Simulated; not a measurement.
# Converging the field response of a RbBr (001) film

Which settings does the induced dipole of a RbBr (001) film need, and which can be cut?

Program: an electronic-structure code. Level of theory: plane-wave DFT, PBE, built-in PAW, in the first sound run; inputs show where later runs differ. Results are calculated unless marked as measured.

### 1. The structure

The cell holds 10 atoms: 5 Rb and 5 Br. Cell: a = 4.872 Å, b = 4.872 Å, c = 31.780 Å, α = 90.0°, β = 90.0°, γ = 90.0°. It derives from RbBr (rocksalt RbBr). Vacuum lies along c.

As a file:

```cif
data_structure
_symmetry_space_group_name_H-M 'P 1'
_symmetry_Int_Tables_number 1
_cell_length_a 4.8720
_cell_length_b 4.8720
_cell_length_c 31.7800
_cell_angle_alpha 90.000
_cell_angle_beta 90.000
_cell_angle_gamma 90.000
_cell_volume 754.33
loop_
_atom_site_label
_atom_site_type_symbol
_atom_site_fract_x
_atom_site_fract_y
_atom_site_fract_z
_atom_site_occupancy
Rb1 Rb 0.50000 0.50000 0.28320 1
Br2 Br 0.00000 0.00000 0.28320 1
Rb3 Rb 0.00000 0.00000 0.39160 1
Br4 Br 0.50000 0.50000 0.39160 1
Rb5 Rb 0.50000 0.50000 0.50000 1
Br6 Br 0.00000 0.00000 0.50000 1
Rb7 Rb 0.00000 0.00000 0.60840 1
Br8 Br 0.50000 0.50000 0.60840 1
Rb9 Rb 0.50000 0.50000 0.71680 1
Br10 Br 0.00000 0.00000 0.71680 1
```

### 2. Run, setting first choice

The first choice: the default cutoff of 420 eV, a 6×6×1 mesh, 18 Å of vacuum, 0.1 V/Å and a tight threshold. Each later run changes one input against this one; other functionals and files bring their own cutoffs.

input.yaml reads:

```yaml
crystal:
  lattice:
    - [4.87196572, 0.0, 0.0]
    - [0.0, 4.87196572, 0.0]
    - [0.0, 0.0, 31.78]
  atoms:
    - { symbol: Rb, position: [0.5, 0.5, 0.2831969792] }
    - { symbol: Br, position: [0.0, 0.0, 0.2831969792] }
    - { symbol: Rb, position: [0.0, 0.0, 0.3915984896] }
    - { symbol: Br, position: [0.5, 0.5, 0.3915984896] }
    - { symbol: Rb, position: [0.5, 0.5, 0.5] }
    - { symbol: Br, position: [0.0, 0.0, 0.5] }
    - { symbol: Rb, position: [0.0, 0.0, 0.6084015104] }
    - { symbol: Br, position: [0.5, 0.5, 0.6084015104] }
    - { symbol: Rb, position: [0.5, 0.5, 0.7168030208] }
    - { symbol: Br, position: [0.0, 0.0, 0.7168030208] }
kpoints:
  mp_grid: { grid: [6, 6, 1] }
hamiltonian:
  xc: pbe
scf:
  occupations: { method: fixed }
  convergence: { dr2_threshold: 1.0e-10 }
efield:
  axis: 3
  dipole_correction: true
  ramp_position: 0.97
  ramp_width: 0.06
  amplitude: 0.1
output:
  write_potential: true
  write_density: true
  volumetric_format: npy
```

The run is started by

```bash
> dft run input.yaml --threads 4 --pin off --max-ram 6144MiB --backend cpu --events-out ev --progress --plain --runs-dir out
```

Numbers of over 12 decimals in the logs are rounded to 6 here.

The program printed:

```text
Engine: dft, x86_64-unknown-linux-gnu
Pseudopotentials: kind: paw
Pseudopotential: Rb, paw, valence charge 9, recommended cutoff 420 eV (normal), Rb.paw
Pseudopotential: Br, paw, valence charge 7, recommended cutoff 420 eV (normal), Br.paw
Functional definition: PBE
  parameter kappa = 0.804
  parameter beta = 0.066725
  exchange = pbe_x(kappa = kappa, mu = beta*pi^2/3)
  correlation = pbe_c(beta = beta)
Crystal: 10 atoms, lattice volume = 754.332 Å³
Basis set: ecut = 420 eV, 14751 PW (Γ)
Bands: 50, of which v1, the nominal top of the filled ones, is band 40 counted from 1 (39 counted from 0)
Symmetry: 8 space group operations
k-points: 10 of 36
Non-local potential: Rb, projectors of the file, l = 0: 3, l = 1: 2, l = 2: 2
Non-local potential: Br, projectors of the file, l = 0: 2, l = 1: 2, l = 2: 2
PAW form: soft (Blöchl's): semilocal exchange-correlation on the pseudo side does not see the compensation charge
PAW one-centre angular grid: Rb, 110 points (default); XC on 64 Gauss nodes
PAW one-centre angular grid: Br, 110 points (default); XC on 64 Gauss nodes
Initial density: superposition of atomic densities (neutral atoms: chi_scale 0, normalization atom, screened)
Initial wavefunctions: pseudopotential atomic-orbital guess
Functional: x = pbe(κ = 0.804, μ = 0.219515), c = pbe(β = 0.066725)
SCF iter   1: F=—  HF=-30271.660113 eV  |F-HF|=—  |Δ(HF+E_count)|=         —  Δρ=1.44e-2  dr2=4.94e0  ethr=3.10e-3  p=0.222 e·Å  D=5.33e-2 V/Å  ΔV_dip=-1.69 eV  dr2_dipole=4.98e-3  V_vac-E_F(+/−)=9.35/8.12 eV  ⟨swp⟩=7.0  Hψ=1908  notcnv=0  defer=69
efield: sawtooth ramp at fractional position 0.9700 (set: `efield.ramp_position`, or a place that a band, a saddle search or an elastic batch's reference lends), width 0.0600; the density the first Hamiltonian is built on has a dipole p = 0.222 e·Å; the dipole correction subtracts the counter field D = 5.33e-2 V/Å, which shifts the + side's vacuum level by -1.69 eV against the − side's; the planar-averaged density in the ramp window peaks in size at 6.0e-8 e/Å³
preconditioner: auto → Resta (q_TF=auto, 1.877 Å⁻¹)  ε∞=1.8  [insulator: Δε(μ)=5.011 eV  Ē_g=12.404 eV  n_scr=90 (ndim 8)  ℏωp=11.3 eV  f_vac=0.423  ε∞_Penn≈1.8  vacuum switching on, ρ_ref=1.1e-2 e/Å³]
SCF iter   2: F=—  HF=-30270.060308 eV  |F-HF|=—  |Δ(HF+E_count)|=    1.60e0  Δρ=5.46e-3  dr2=4.97e-1  ethr=3.10e-3  p=0.158 e·Å  D=3.80e-2 V/Å  ΔV_dip=-1.21 eV  dr2_dipole=1.01e-4  V_vac-E_F(+/−)=7.47/5.76 eV  ⟨swp⟩=3.4  Hψ=1040  notcnv=0  defer=68  κ⁻¹=1.0e0(r=1)
SCF iter   3: F=—  HF=-30270.031285 eV  |F-HF|=—  |Δ(HF+E_count)|=   2.90e-2  Δρ=3.00e-3  dr2=8.03e-2  ethr=6.21e-4  p=0.146 e·Å  D=3.50e-2 V/Å  ΔV_dip=-1.11 eV  dr2_dipole=1.47e-5  V_vac-E_F(+/−)=6.73/4.92 eV  ⟨swp⟩=3.0  Hψ=785  notcnv=0  defer=80  κ⁻¹=2.0e-2(r=2)
SCF iter   4: F=—  HF=-30270.055947 eV  |F-HF|=—  |Δ(HF+E_count)|=   2.47e-2  Δρ=3.90e-4  dr2=1.00e-3  ethr=1.00e-4  p=0.138 e·Å  D=3.30e-2 V/Å  ΔV_dip=-1.05 eV  dr2_dipole=4.49e-7  V_vac-E_F(+/−)=6.39/4.52 eV  ⟨swp⟩=4.0  Hψ=860  notcnv=0  defer=80  κ⁻¹=3.4e-4(r=3)
SCF iter   5: F=—  HF=-30270.057248 eV  |F-HF|=—  |Δ(HF+E_count)|=   1.30e-3  Δρ=1.61e-4  dr2=1.52e-4  ethr=1.25e-6  p=0.138 e·Å  D=3.32e-2 V/Å  ΔV_dip=-1.05 eV  dr2_dipole=1.80e-7  V_vac-E_F(+/−)=6.37/4.51 eV  ⟨swp⟩=3.6  Hψ=862  notcnv=0  defer=80  κ⁻¹=7.3e-5(r=4)
SCF iter   6: F=—  HF=-30270.057456 eV  |F-HF|=—  |Δ(HF+E_count)|=   2.08e-4  Δρ=3.67e-5  dr2=8.56e-6  ethr=1.90e-7  p=0.139 e·Å  D=3.33e-2 V/Å  ΔV_dip=-1.06 eV  dr2_dipole=2.90e-9  V_vac-E_F(+/−)=6.39/4.53 eV  ⟨swp⟩=3.5  Hψ=809  notcnv=0  defer=80  κ⁻¹=5.2e-6(r=5)
SCF iter   7: F=—  HF=-30270.057486 eV  |F-HF|=—  |Δ(HF+E_count)|=   3.03e-5  Δρ=1.04e-5  dr2=7.63e-7  ethr=1.07e-8  p=0.139 e·Å  D=3.33e-2 V/Å  ΔV_dip=-1.06 eV  dr2_dipole=1.75e-11  V_vac-E_F(+/−)=6.39/4.53 eV  ⟨swp⟩=3.0  Hψ=897  notcnv=0  defer=80  κ⁻¹=5.5e-7(r=6)
SCF iter   8: F=—  HF=-30270.057758 eV  |F-HF|=—  |Δ(HF+E_count)|=   2.71e-4  Δρ=3.59e-6  dr2=7.31e-8  ethr=9.54e-10  p=0.139 e·Å  D=3.33e-2 V/Å  ΔV_dip=-1.06 eV  dr2_dipole=1.28e-11  V_vac-E_F(+/−)=6.39/4.53 eV  ⟨swp⟩=2.0  Hψ=801  notcnv=0  defer=79  κ⁻¹=1.9e-8(r=7)
SCF iter   9: F=—  HF=-30270.057758 eV  |F-HF|=—  |Δ(HF+E_count)|=   7.72e-8  Δρ=5.70e-7  dr2=2.38e-9  ethr=9.14e-11  p=0.139 e·Å  D=3.33e-2 V/Å  ΔV_dip=-1.06 eV  dr2_dipole=5.60e-13  V_vac-E_F(+/−)=6.39/4.53 eV  ⟨swp⟩=2.5  Hψ=835  notcnv=0  defer=79  κ⁻¹=1.4e-9(r=8)
SCF iter  10: F=—  HF=-30270.057758 eV  |F-HF|=—  |Δ(HF+E_count)|=   1.69e-9  Δρ=1.84e-7  dr2=1.64e-10  ethr=2.98e-12  p=0.139 e·Å  D=3.33e-2 V/Å  ΔV_dip=-1.06 eV  dr2_dipole=1.50e-13  V_vac-E_F(+/−)=6.39/4.53 eV  ⟨swp⟩=2.1  Hψ=820  notcnv=0  defer=79  κ⁻¹=1.2e-9(r=8)
SCF iter  11: F=-30270.057758 eV  HF=-30270.057758 eV  |F-HF|=2.18e-11  |Δ(HF+E_count)|=  1.60e-10  Δρ=4.38e-8  dr2=9.05e-12  ethr=1.00e-12  p=0.139 e·Å  D=3.33e-2 V/Å  ΔV_dip=-1.06 eV  dr2_dipole=1.79e-14  V_vac-E_F(+/−)=6.39/4.53 eV  ⟨swp⟩=19.0  Hψ=2882  notcnv=0
SCF 1 converged in 11 iterations: F = -30270.057758 eV  dr2 = 9.05e-12
  greatest PAW one-centre occupation: 0.973 electrons in one spin orbital (limit 2), on the Rb atom at site 6 (counted from 0), in its partial waves of l = 0
WARN: The output density's exchange-correlation potential varies sharply where the density is thin. Do not read a vacuum level from v_tot or v_xc, or from such a field of the output density. On a cell that repeats whose density bears no net charge and no dipole along the vacuum's axis use v_es (v_loc + v_h of the components); under efield.dipole_correction with no amplitude use v_es + v_field, which holds any externa [...]
SCF converged after 11 iterations
Stability not checked: this state was not tested for a lower state beside it, because the mixer in use, unlike msr1, does not test its closes by its own steps (another_mixer; see scf.mixing.algorithm and scf.lower_state_search)
Free energy (F): -30270.057758 eV
Harris-Foulkes:  -30270.057758 eV  (|F-HF|=2.18e-11)
Internal energy: -30270.057758 eV  (E = F + TS)
E sigma→0 (E₀):  -30270.057758 eV
Fermi energy:    -1.741823 eV
Dipole field:    D = 0.033334 V/Å  (p = 0.138958 e·Å, saw-weighted, corrected)
Work function:   not extracted (applied field tilts the vacuum); planar V_es + V_field profile in the machine report
Levels:          The Fermi level and band energies are counted from a zero that moves with the ramp; work functions are not
--- Per-component energies (eV) ---
  E_band       = -798.758996
  E_kinetic    = 1634.791927
  E_local      = -32152.960268  (includes V_loc(G=0)·N_el)
  E_nonlocal   = 1216.582892
  E_hartree    = 14977.116314
  E_xc         = -1980.671661
  E_vxc        = -1208.903453  (∫ρ·V_xc dr)
  E_paw        = -24322.815891  (= ΣΔE_a)
  E_vpaw       = -242.493733  (= ΣTr[D̂ρ^β])
  E_aug_tail   = -0.000004  (compensation charges beyond the density's cutoff)
  E_efield     = -0.011580  (sawtooth field / dipole correction)
  E_vefield    = -0.009264  (∫n·V_field dr)
  E_ewald      = 10357.910514
  E_smearing   = -0.000000  (= −TS)
  E_closure    = -0.000000  (closes the sum)
  Σ components = -30270.057758   (vs F -30270.057758, Δ=0.00e0)
--- Band table (eV; the first three rows and the last of 10) ---
  k-point 0: bands = [... 36 lower, -1.9880, -1.9081, -1.7418, -1.7418, 2.0830, 2.5844, 2.9749, 3.3803, ... 6 higher]
  k-point 1: bands = [... 36 lower, -2.0528, -1.9328, -1.8855, -1.8082, 2.3917, 2.9418, 3.2631, 3.6409, ... 6 higher]
  k-point 2: bands = [... 36 lower, -2.1771, -2.1409, -1.9352, -1.9054, 3.0481, 3.7582, 3.9417, 4.2417, ... 6 higher]
  k-point 9: bands = [... 36 lower, -2.2151, -1.9736, -1.9736, -1.8461, 3.6837, 3.6837, 4.1765, 4.1765, ... 6 higher]
```

It took 8.4 s on 4 threads of Intel Xeon Platinum 8488C (Sapphire Rapids), shared host; peak memory 1.3 GiB; 32 s of CPU time.

Reading the cycles: dr2 is the Hartree energy of the density residual (eV), the measure of convergence; HF is the Harris–Foulkes estimate of the energy, which meets the free energy F at convergence.

Numbers from this step:

| Item | Value |
| --- | --- |
| gap on the k-mesh | 3.825 eV |
| dipole along the normal | 0.1390 e·Å |
| equivalent conductor thickness p/(ε₀AE) | 10.59 Å |

Running mean over 3.445 Å of the planar mean, with the applied field; the ramp of the sawtooth is left out. The electron's electrostatic potential energy less the highest filled level by z:

```csv
z (Å),electron's electrostatic potential energy less the highest filled level (eV)
3.5,4.78
4.0,4.83
4.5,4.88
5.0,4.93
5.5,4.96
6.0,4.94
6.5,4.69
7.0,3.45
7.5,1.23
8.0,-0.164
8.5,-0.483
9.0,-0.518
9.5,-0.493
10.0,-0.462
10.5,-0.434
11.0,-0.409
11.5,-0.386
12.0,-0.366
12.5,-0.349
13.0,-0.332
13.5,-0.315
14.0,-0.296
14.5,-0.278
15.0,-0.259
15.5,-0.239
16.0,-0.220
16.5,-0.200
17.0,-0.179
17.5,-0.158
18.0,-0.137
18.5,-0.116
19.0,-0.0933
19.5,-0.0704
20.0,-0.0492
20.5,-0.0315
21.0,-0.0167
21.5,-0.00448
22.0,0.00453
22.5,0.0124
23.0,0.0434
23.5,0.195
24.0,0.915
24.5,2.93
25.0,4.97
25.5,5.73
26.0,5.93
26.5,6.01
27.0,6.07
27.5,6.12
28.0,6.17
28.5,6.22
```

The dipole corresponds to a conductor 10.593 Å thick.

### 3. Run, box 31.8 Å

Edit input.yaml of step 2 so:

```diff
@@ -29,2 +29,4 @@
   amplitude: 0.1
+basis:
+  ecutwfc: "250 eV"
 output:
```

The program printed:

```text
Warning: basis.ecutwfc = 250 eV is below the records' recommended 420 eV, and the density's cutoff is lower with it unless basis.ecutrho_ratio is high enough to keep the records' density cutoff: compare with a run at a higher cutoff
[...]
k-point 0: bands = [... 36 lower, -1.9969, -1.9153, -1.7495, -1.7495, 2.0920, 2.5972, 2.9728, 3.3507, ... 6 higher]
  k-point 1: bands = [... 36 lower, -2.0617, -1.9400, -1.8930, -1.8158, 2.3959, 2.9530, 3.2568, 3.6072, ... 6 higher]
  k-point 2: bands = [... 36 lower, -2.1859, -2.1488, -1.9426, -1.9126, 3.0452, 3.7656, 3.9308, 4.2023, ... 6 higher]
  k-point 9: bands = [... 36 lower, -2.2234, -1.9809, -1.9809, -1.8533, 3.6858, 3.6858, 4.1790, 4.1790, ... 6 higher]
[key lines of the parts left out:]
SCF converged after 11 iterations
Free energy (F): -30269.139639 eV
Fermi energy:    -1.749484 eV
Dipole field:    D = 0.033278 V/Å  (p = 0.138725 e·Å, saw-weighted, corrected)
```

Elapsed: 3.9 s, on 4 threads; peak memory 0.81 GiB.

The dipole corresponds to a conductor 10.576 Å thick, -0.17 % from the first choice, at 0.46 times its CPU time.

### 4. Run, box 31.8 Å (run 2)

Edit input.yaml of step 3 so:

```diff
@@ -30,3 +30,3 @@
 basis:
-  ecutwfc: "250 eV"
+  ecutwfc: "330 eV"
 output:
```

The program printed:

```text
[...]
Crystal: 10 atoms, lattice volume = 754.332 Å³
Basis set: ecut = 330 eV, 10223 PW (Γ)
Bands: 50, of which v1, the nominal top of the filled ones, is band 40 counted from 1 (39 counted from 0)
Symmetry: 8 space group operations
k-points: 10 of 36
[...]
k-point 0: bands = [... 36 lower, -1.9882, -1.9081, -1.7419, -1.7419, 2.0842, 2.5857, 2.9742, 3.3733, ... 6 higher]
  k-point 1: bands = [... 36 lower, -2.0530, -1.9328, -1.8856, -1.8083, 2.3926, 2.9429, 3.2616, 3.6326, ... 6 higher]
  k-point 2: bands = [... 36 lower, -2.1774, -2.1410, -1.9353, -1.9055, 3.0486, 3.7592, 3.9394, 4.2317, ... 6 higher]
  k-point 9: bands = [... 36 lower, -2.2152, -1.9736, -1.9736, -1.8461, 3.6838, 3.6838, 4.1767, 4.1767, ... 6 higher]
[key lines of the parts left out:]
SCF converged after 11 iterations
Free energy (F): -30270.037304 eV
Fermi energy:    -1.741894 eV
Dipole field:    D = 0.033332 V/Å  (p = 0.138952 e·Å, saw-weighted, corrected)
```

The job ended after 5.7 s (4 threads; peak memory 1 GiB; 22 s of CPU time).

The dipole corresponds to a conductor 10.593 Å thick, -0.00 % from the first choice, at 0.68 times its CPU time.

### 5. Run, box 31.8 Å (run 3)

Edit input.yaml of step 4 so:

```diff
@@ -30,3 +30,3 @@
 basis:
-  ecutwfc: "330 eV"
+  ecutwfc: "600 eV"
 output:
```

The program printed:

```text
[...]
Crystal: 10 atoms, lattice volume = 754.332 Å³
Basis set: ecut = 600 eV, 25195 PW (Γ)
Bands: 50, of which v1, the nominal top of the filled ones, is band 40 counted from 1 (39 counted from 0)
Symmetry: 8 space group operations
k-points: 10 of 36
[...]
k-point 0: bands = [... 36 lower, -1.9882, -1.9081, -1.7419, -1.7419, 2.0828, 2.5843, 2.9752, 3.3823, ... 6 higher]
  k-point 1: bands = [... 36 lower, -2.0530, -1.9329, -1.8856, -1.8083, 2.3915, 2.9416, 3.2635, 3.6433, ... 6 higher]
  k-point 2: bands = [... 36 lower, -2.1773, -2.1410, -1.9353, -1.9055, 3.0480, 3.7580, 3.9423, 4.2445, ... 6 higher]
  k-point 9: bands = [... 36 lower, -2.2152, -1.9736, -1.9736, -1.8461, 3.6836, 3.6836, 4.1765, 4.1765, ... 6 higher]
[key lines of the parts left out:]
SCF converged after 11 iterations
Free energy (F): -30270.061456 eV
Fermi energy:    -1.741880 eV
Dipole field:    D = 0.033334 V/Å  (p = 0.138960 e·Å, saw-weighted, corrected)
```

Wall time 14 s (4 threads); peak memory 2 GiB.

The dipole corresponds to a conductor 10.594 Å thick, +0.00 % from the first choice, at 1.7 times its CPU time.

### 6. Run, box 31.8 Å (run 4)

Edit input.yaml of step 5 so:

```diff
@@ -17,3 +17,3 @@
 kpoints:
-  mp_grid: { grid: [6, 6, 1] }
+  mp_grid: { grid: [1, 1, 1] }
 hamiltonian:
@@ -29,4 +29,2 @@
   amplitude: 0.1
-basis:
-  ecutwfc: "600 eV"
 output:
```

The program printed:

```text
[...]
Crystal: 10 atoms, lattice volume = 754.332 Å³
Basis set: ecut = 420 eV, 14751 PW (Γ)
Bands: 50, of which v1, the nominal top of the filled ones, is band 40 counted from 1 (39 counted from 0)
Symmetry: 8 space group operations
k-points: 1
[...]
Internal energy: -30264.322772 eV  (E = F + TS)
E sigma→0 (E₀):  -30264.322772 eV
Fermi energy:    -1.407552 eV
Dipole field:    D = 0.035824 V/Å  (p = 0.149340 e·Å, saw-weighted, corrected)
Work function:   not extracted (applied field tilts the vacuum); planar V_es + V_field profile in the machine report
[...]
--- Band table (eV) ---
  k-point 0: bands = [... 36 lower, -1.6887, -1.6373, -1.4076, -1.4076, 2.1226, 2.6027, 3.0027, 3.4275, ... 6 higher]
[key lines of the parts left out:]
SCF converged after 11 iterations
Free energy (F): -30264.322772 eV
```

Run time: 1.1 s. Hardware: 4 threads; peak memory 0.62 GiB.

The dipole corresponds to a conductor 11.385 Å thick, +7.47 % from the first choice, at 0.11 times its CPU time.

### 7. Single point, box 31.8 Å

Edit input.yaml of step 6 so:

```diff
@@ -17,3 +17,3 @@
 kpoints:
-  mp_grid: { grid: [1, 1, 1] }
+  mp_grid: { grid: [2, 2, 1] }
 hamiltonian:
```

The program printed:

```text
[...]
Crystal: 10 atoms, lattice volume = 754.332 Å³
Basis set: ecut = 420 eV, 14751 PW (Γ)
Bands: 50, of which v1, the nominal top of the filled ones, is band 40 counted from 1 (39 counted from 0)
Symmetry: 8 space group operations
k-points: 3 of 4
[...]
--- Band table (eV) ---
  k-point 0: bands = [... 36 lower, -1.9662, -1.8854, -1.7160, -1.7160, 2.0905, 2.5925, 2.9817, 3.3858, ... 6 higher]
  k-point 1: bands = [... 36 lower, -2.2160, -2.1618, -1.9710, -1.8917, 3.7663, 4.0012, 4.5666, 4.5880, ... 6 higher]
  k-point 2: bands = [... 36 lower, -2.1935, -1.9489, -1.9489, -1.8226, 3.6897, 3.6897, 4.1819, 4.1819, ... 6 higher]
[key lines of the parts left out:]
SCF converged after 11 iterations
Free energy (F): -30269.920636 eV
Fermi energy:    -1.715965 eV
Dipole field:    D = 0.033433 V/Å  (p = 0.139370 e·Å, saw-weighted, corrected)
```

Run time: 2 s. Hardware: 4 threads; peak memory 1 GiB; 7 s of CPU time.

The dipole corresponds to a conductor 10.625 Å thick, +0.30 % from the first choice, at 0.22 times its CPU time.

### 8. Single point, box 31.8 Å (run 2)

Edit input.yaml of step 7 so:

```diff
@@ -17,3 +17,3 @@
 kpoints:
-  mp_grid: { grid: [2, 2, 1] }
+  mp_grid: { grid: [3, 3, 1] }
 hamiltonian:
```

The program printed:

```text
[...]
Crystal: 10 atoms, lattice volume = 754.332 Å³
Basis set: ecut = 420 eV, 14751 PW (Γ)
Bands: 50, of which v1, the nominal top of the filled ones, is band 40 counted from 1 (39 counted from 0)
Symmetry: 8 space group operations
k-points: 3 of 9
[...]
--- Band table (eV) ---
  k-point 0: bands = [... 36 lower, -1.9864, -1.9065, -1.7399, -1.7399, 2.0836, 2.5851, 2.9754, 3.3808, ... 6 higher]
  k-point 1: bands = [... 36 lower, -2.1757, -2.1393, -1.9334, -1.9038, 3.0484, 3.7587, 3.9422, 4.2421, ... 6 higher]
  k-point 2: bands = [... 36 lower, -2.1737, -2.1104, -1.9318, -1.8697, 3.6428, 3.9659, 4.2866, 4.3961, ... 6 higher]
[key lines of the parts left out:]
SCF converged after 11 iterations
Free energy (F): -30270.051674 eV
Fermi energy:    -1.739935 eV
Dipole field:    D = 0.033339 V/Å  (p = 0.138981 e·Å, saw-weighted, corrected)
```

It took 3 s on 4 threads; peak memory 0.95 GiB.

The dipole corresponds to a conductor 10.595 Å thick, +0.02 % from the first choice, at 0.34 times its CPU time.

### 9. Single point, box 31.8 Å (run 3)

Edit input.yaml of step 8 so:

```diff
@@ -17,3 +17,3 @@
 kpoints:
-  mp_grid: { grid: [3, 3, 1] }
+  mp_grid: { grid: [12, 12, 1] }
 hamiltonian:
```

The program printed:

```text
[...]
Crystal: 10 atoms, lattice volume = 754.332 Å³
Basis set: ecut = 420 eV, 14751 PW (Γ)
Bands: 50, of which v1, the nominal top of the filled ones, is band 40 counted from 1 (39 counted from 0)
Symmetry: 8 space group operations
k-points: 28 of 144
[...]
k-point 0: bands = [... 36 lower, -1.9880, -1.9081, -1.7418, -1.7418, 2.0830, 2.5844, 2.9749, 3.3803, ... 6 higher]
  k-point 1: bands = [... 36 lower, -2.0055, -1.9007, -1.7925, -1.7598, 2.1680, 2.6794, 3.0512, 3.4497, ... 6 higher]
  k-point 2: bands = [... 36 lower, -2.0528, -1.9328, -1.8855, -1.8082, 2.3917, 2.9418, 3.2631, 3.6409, ... 6 higher]
  k-point 27: bands = [... 36 lower, -2.2151, -1.9736, -1.9736, -1.8461, 3.6837, 3.6837, 4.1765, 4.1765, ... 6 higher]
[key lines of the parts left out:]
SCF converged after 11 iterations
Free energy (F): -30270.057764 eV
Fermi energy:    -1.741827 eV
Dipole field:    D = 0.033334 V/Å  (p = 0.138958 e·Å, saw-weighted, corrected)
```

It took 25 s on 4 threads; peak memory 2 GiB; 95 s of CPU time.

The dipole corresponds to a conductor 10.593 Å thick, -0.00 % from the first choice, at 3.0 times its CPU time.

(Part 1 of 3 ends here.)

[Logs are printed without paths, hosts, clocks, repeated set-up lines and the standing remarks that a program may print on its own settings, such as how far it seeks lower states.]

[Hosts, paths, dates, database ids (printed as entryN), source tags and the programs' standing remarks are cut or masked in the printed files.]

[Maps of the electrostatic potential energy from the program leave out the sawtooth potential of an applied field or a dipole correction, so their vacuum need not be flat; planar profiles and work functions include it.]
